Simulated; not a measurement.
# SrIr₂ (MgCu2-type structure)

Computed with an electronic-structure code (plane waves, PAW, 420 eV cutoff): PBE, scalar-relativistic, no spin polarisation, 6×6×6 k-mesh, Gaussian smearing of 0.05 eV. The datasets are the program's generated set soft_2.

```
Sr Ir
1.0
     0.00000    3.87214    3.87214
     3.87214    0.00000    3.87214
     3.87214    3.87214    0.00000
Sr Ir
2 4
Cartesian
  5.8082 5.8082 5.8082
  3.8721 3.8721 3.8721
  0.9680 0.9680 0.9680
  0.9680 2.9041 2.9041
  2.9041 0.9680 2.9041
  2.9041 2.9041 0.9680
```

The compound is reported in the structure type of the start.

The cell is relaxed to zero pressure at this level.

Path: Γ–X–U | K–Γ–L–W–X, with Γ = (0.000, 0.000, 0.000), X = (0.500, 0.000, 0.500), U = (0.625, 0.250, 0.625), K = (0.375, 0.375, 0.750), L = (0.500, 0.500, 0.500), W = (0.500, 0.250, 0.750) in reciprocal vectors of the calculation's cell.

Question: Is it a metal or an insulator, and if it has a gap, where are the band edges on this path?

Answer: A metal: bands cross the Fermi level.

Levels between -4 and 4 eV from the Fermi level at the path's named points:
| point | below E_F (eV) | above E_F (eV) |
| --- | --- | --- |
| Γ | -3.65 -3.65 -2.96 -2.96 -2.96 -0.49 -0.49 -0.49 -0.27 -0.27 -0.27 -0.18 -0.18 | 0.92 0.92 1.25 1.37 1.37 1.37 2.21 2.21 2.21 |
| X | -3.52 -3.52 -3.33 -3.33 -2.82 -2.82 -2.58 -2.58 -2.34 -2.34 -2.09 -2.09 -1.94 -1.94 -1.55 -1.55 -0.28 -0.28 -0.17 -0.17 | 1.86 1.86 3.87 3.87 |
| U and K | -3.83 -3.78 -3.29 -3.18 -3.17 -3.17 -3.04 -2.79 -2.45 -2.11 -2.07 -2.05 -1.34 -1.32 -1.30 -1.07 -0.68 -0.55 -0.02 | 0.30 1.27 2.28 3.68 3.99 |
| L | -3.93 -3.64 -2.77 -2.77 -2.61 -2.52 -2.36 -2.36 -2.25 -2.25 -1.65 -1.65 -0.40 -0.40 -0.37 | 0.01 0.01 1.87 2.21 2.57 2.57 3.68 3.68 3.86 3.86 |
| W | -3.81 -3.81 -3.26 -3.26 -3.24 -3.24 -2.63 -2.63 -2.44 -2.44 -2.00 -2.00 -1.71 -1.71 -0.82 -0.82 -0.77 -0.77 | 0.28 0.28 1.52 1.52 3.98 3.98 |

Scalar-relativistic only: spin–orbit splittings of the heavy atoms' levels are missing.

Cost: the PBE single point behind this (6 atoms in its input) took 11 s of wall time on 4 threads of Intel Xeon 6975P-C (Granite Rapids), with a peak memory of 0.74 GiB. The command was `dft run input.yaml --threads 4 --pin off --max-ram 7168MiB --backend cpu --events-out ev --progress --plain --runs-dir out`. The host was shared with other jobs. The program was a development build.
